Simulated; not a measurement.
Computed with an electronic-structure code, DFT PBE, scalar-relativistic, plane waves, PAW. All cells share a 420 eV cutoff and Γ-centred k meshes spaced about 0.3 Å⁻¹ or finer (0.25 for metals, 2π included). No spin polarisation in the final relaxations.

These are static total energies at zero pressure. All come from trial cells, and lower structures may exist.

**Question.** Which of these relaxed structures of Ge₃Cl₂ is the lowest in energy?
A. Space group P-3m1 (No. 164), trigonal, a = 4.158 Å, c = 20.277 Å. Ge on its first site has 1 Cl at 2.18 Å and 3 Ge at 2.50 Å; around Ge on its second site lie 1 Cl at 2.18 Å and 3 Ge at 2.52 Å; Ge on its third site has 4 Ge at 2.49–2.52 Å; Cl on its first site is surrounded by 1 Ge at 2.18 Å; 1 more site not described.
B. Space group Cmme (No. 67), orthorhombic, a = 4.165 Å, b = 22.588 Å, c = 6.237 Å. Ge on a site of symmetry m has 1 Cl at 2.17 Å and 3 Ge at 2.52 Å; around Ge on a site of symmetry mm2 lie 4 Ge at 2.52–2.53 Å; Cl is surrounded by 1 Ge at 2.17 Å.
C. Space group P-3m1 (No. 164), trigonal, a = 4.012 Å, c = 11.910 Å. Ge on a site of symmetry 3m has 3 Ge at 2.42 Å; around Ge on a site of symmetry -3m lie 6 Cl at 2.72 Å; Cl is surrounded by 3 Ge at 2.72 Å.

**Answer.** A. It has space group P-3m1 (No. 164); the next, B, with space group Cmme (No. 67), lies 29 meV/atom higher. Counting Cl atoms around Ge (those within 1.25 times the shortest such distance or 1.15 times the sum of covalent radii; the shortest distance is added where it is long for a bond; a slash parts the counts of unlike sites), the lowest has Ge 1/3 from 3.8 Å and the next has Ge 1/2 from 3.9 Å. The lowest and the next both hold Ge–Ge nets.

No dispersion correction is applied, so the spacing and binding between layers, chains or molecules are poorly described (P-3m1 at 30.4 Å³/atom, Cmme, P-3m1 at 33.2 Å³/atom), and this can change margins and order among such cells. Cells relaxed within their symmetry can be saddle points. Some candidate types were left out of the draw beforehand, so a known form may be missing.

Timing: 6 of the runs behind this (PBE cell relaxation; inputs of 5 to 10 atoms) needed 35 s to 6.8 min of wall time each (median 1.9 min), on 1 to 4 threads of Intel Xeon Platinum 8259CL (Skylake/Cascade Lake). Launch command of the longest: `dft run input.yaml --threads 1 --pin off --max-ram 2560MiB --backend cpu --events-out ev --progress --plain --runs-dir out`. The hosts were shared, and the program was a development build.
